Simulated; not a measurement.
6 guesses for Ga₂As and where they end

Computed with DFT PBE, scalar-relativistic, plane waves, PAW. All cells share a 420 eV cutoff and Γ-centred k meshes spaced at most about 0.3 Å⁻¹ (about 0.25 or finer for metals, 2π included). No spin polarisation in the final relaxations.

Each guess was relaxed in cell and atoms at zero pressure, within the symmetry of its start. Temperature and zero-point effects are left out. Coordination counts As atoms around Ga (those within 1.25 times the shortest such distance or 1.15 times the sum of covalent radii; the shortest distance is added where it is long for a bond; a slash parts the counts of unlike sites).

```tsv
guess	made from	start group	V start (Å³/atom)	end group	V end (Å³/atom)	coordination at the end	gap on mesh (eV)	E over the lowest end (meV/atom)
1	B2Au type	P6/mmm	17.2	P6/mmm	19.7	Ga 6 from 3.2 Å	0	91
2	random cell	I4/mmm	24.8	I4/mmm	22.7	Ga 4	0	0
3	ScH2 type	Fm-3m	16.5	?	?	?	?	?
4	SrIr2 type	Fd-3m	20.9	Fd-3m (cubic Laves (C15))	19.8	Ga 6 from 3.2 Å	0	227
5	random cell	P-6m2	24.6	P-6m2	22.3	Ga 3/6 from 3.2 Å	0	81
6	Au2S type	Pn-3m	20.1	Pn-3m (cuprite)	31.7	Ga 2	0	530
```

Guess 3 as it starts:

```cif
data_structure
_symmetry_space_group_name_H-M 'Fm-3m'
_symmetry_Int_Tables_number 225
_cell_length_a 5.8228
_cell_length_b 5.8228
_cell_length_c 5.8228
_cell_angle_alpha 90.000
_cell_angle_beta 90.000
_cell_angle_gamma 90.000
_cell_volume 197.42
loop_
_atom_site_label
_atom_site_type_symbol
_atom_site_symmetry_multiplicity
_atom_site_Wyckoff_symbol
_atom_site_fract_x
_atom_site_fract_y
_atom_site_fract_z
_atom_site_occupancy
Ga1 Ga 8 c 0.25000 0.75000 0.75000 1
As1 As 4 a 0.00000 0.00000 0.00000 1
```

**Question.** Predict the end of this guess and its energy over the lowest end.

**Answer.** It ends in the anti-fluorite type, space group Fm-3m (No. 225), with a = 6.532 Å, 23.2 Å³/atom and no gap; its coordination is Ga 4. It lies 16 meV/atom over the lowest end, above guess 2 and below guess 5. Counting As atoms around Ga, this end and the lowest (guess 2) both have Ga 4.

```cif
data_structure
_symmetry_space_group_name_H-M 'P 1'
_symmetry_Int_Tables_number 1
_cell_length_a 4.6186
_cell_length_b 4.6186
_cell_length_c 4.6186
_cell_angle_alpha 60.000
_cell_angle_beta 60.000
_cell_angle_gamma 60.000
_cell_volume 69.66
loop_
_atom_site_label
_atom_site_type_symbol
_atom_site_fract_x
_atom_site_fract_y
_atom_site_fract_z
_atom_site_occupancy
Ga1 Ga 0.25000 0.25000 0.25000 1
Ga2 Ga 0.75000 0.75000 0.75000 1
As1 As 0.00000 0.00000 0.00000 1
```

Energies over the elements count from the elements' standard structures at the same level, with no fitted energy shifts.

**Question.** Is the lowest end bound against the elements?

**Answer.** No: its formation energy is +0.07 eV/atom. The separate elements lie lower, so it is unstable against them.

For metals, differences of a few meV/atom aren't resolved. In I4/mmm, Fm-3m, P-6m2, P6/mmm an odd number of electrons in the primitive cell allows no gap without spin; a larger cell or a magnetic state could open one. A magnetic state wasn't ruled out in cells without spin, among them I4/mmm, Fm-3m, P-6m2, P6/mmm. The reference form of As is held partly by dispersion forces, which this level lacks. Cells relaxed within their symmetry can be saddle points; a later kick test found a lower structure for Ga2As P-6m2. A lower structure may well exist outside this small set. Some candidate types were left out of the draw beforehand, so a known form may be missing.

Timing: 6 of the runs behind this (PBE cell relaxation; inputs of 3 to 6 atoms) took 8.2 to 62 s of wall time each (median 35 s), on one thread of AMD EPYC 9R45 (Zen 5). Launch command: `dft run input.yaml --threads 1 --pin off --max-ram 2560MiB --backend cpu --events-out ev --progress --plain --runs-dir out`. The hosts were shared, so the times are rough. The program was a development build.
